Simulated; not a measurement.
The calculation used DFT PBE, scalar-relativistic, plane waves, PAW. All cells share a 420 eV cutoff and Γ-centred k meshes spaced at most about 0.3 Å⁻¹ (about 0.25 or finer for metals, 2π included). No spin polarisation.

All energies are static (0 K, no zero-point motion).

Question: Which of these relaxed structures of Te4W is the lowest in energy?
A. Space group Pm-3m (No. 221), cubic, a = 5.294 Å. Te on a site of symmetry m-3m is surrounded by 12 Te at 3.74 Å; Te on a site of symmetry 4/mmm is surrounded by 2 W at 2.65 Å and 12 Te at 3.74 Å; around W lie 6 Te at 2.65 Å.
B. Space group P4/mcc (No. 124), tetragonal, a = 6.707 Å, c = 6.807 Å. Te is surrounded by 2 W at 2.84 Å and 3 Te at 3.15–3.22 Å; around W lie 8 Te at 2.84 Å and 2 W at 3.40 Å.

Answer: B. The other, A, lies 0.48 eV/atom higher. Counting Te atoms around W (those within 1.25 times the shortest such distance or 1.15 times the sum of covalent radii): B has W 8; A has W 6. Both come from invented guesses. The lowest form computed isn't among them: it has space group P-1 (No. 2), 30.8 Å³/atom and lies 62 meV/atom below the best shown. Even the lowest of the cells shown lies +0.08 eV/atom against the elements.

These runs have no spin–orbit coupling, which can matter for Te and W. Cells relaxed within their symmetry can be saddle points. Some candidate types were left out of the draw beforehand, so a known form may be missing.
